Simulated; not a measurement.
These are results of DFT PBE, scalar-relativistic, plane waves, PAW, not measurements. The screen uses 420 eV, coarse Γ-centred meshes (up to 0.6 Å⁻¹ on the start cell), Gaussian smearing of 0.2 eV, tolerances of 0.08 eV/Å and 0.8 GPa and 16 steps at most, with the symmetry of each start kept. No spin polarisation. Energies are free energies per atom, good to about 0.1 eV/atom between metallic cells, end volumes are rough, and groups of ends are read at 0.1 Å.

Two trial cells of Ge₄S₃, not yet relaxed:

A.

```
CELL_PARAMETERS angstrom
3.35368 1.93625 4.48249
-3.35368 1.93625 4.48249
0.00000 -3.87250 4.48249
ATOMIC_POSITIONS crystal
Ge 0.50000 0.50000 0.00000
Ge 0.00000 0.50000 0.50000
Ge 0.50000 0.00000 0.50000
Ge 0.50000 0.50000 0.50000
S 0.00000 0.00000 0.00000
S 0.82200 0.82200 0.82200
S 0.17800 0.17800 0.17800
```

B.

```
CELL_PARAMETERS angstrom
6.31239 0.00000 0.00000
0.00000 6.31239 0.00000
0.00000 0.00000 3.75741
ATOMIC_POSITIONS crystal
Ge 0.43414 0.87142 0.93481
Ge 0.56586 0.12858 0.93481
Ge 0.12858 0.43414 0.93481
Ge 0.87142 0.56586 0.93481
S 0.00000 0.50000 0.48516
S 0.50000 0.00000 0.48516
S 0.50000 0.50000 0.12476
```

Task: Which is lower as given, and which after relaxing?

Result: As given, A is lower by 2.40 eV/atom. Relaxed, B is lower by 0.19 eV/atom, so the order turns round. A goes from R-3m at 24.9 Å³/atom to R-3m at 20.9 Å³/atom and gains 0.16 eV/atom. B goes from P4 at 21.4 Å³/atom to P4 at 24.1 Å³/atom and gains 2.75 eV/atom. The closest pair in A goes from S–S at 2.39 Å to S–S at 2.32 Å. The closest pair in B goes from Ge–Ge at 1.82 Å to Ge–S at 2.38 Å. At the end: counting S atoms around Ge (those within 1.25 times the shortest such distance or 1.15 times the sum of covalent radii; a plus sign parts nearer from farther groups; the shortest distance is added where it is long for a bond; a slash parts the counts of unlike sites), A has Ge 2/8+6 from 3.7 Å and B has Ge 2. A holds S–S units of three or more atoms (shortest 2.32 Å); in B the shortest S–S distance is 3.79 Å. The lowest end among all the guesses of this search lies 0.19 eV/atom under the better of the two.

Weakly bound directions are ill-defined at this level, which has no dispersion term (P4), and this can change margins and order among such cells.

Time and hardware: of two of the runs behind this (PBE cell relaxation; inputs of 7 atoms), the shorter took 17 s of wall time and the longer 82 s, on one thread of Intel Xeon Platinum 8259CL (Skylake/Cascade Lake). Launch command: `dft run input.yaml --threads 1 --pin off --max-ram 2560MiB --backend cpu --events-out ev --progress --plain --runs-dir out`. The hosts were shared with other jobs. The program was a development build.
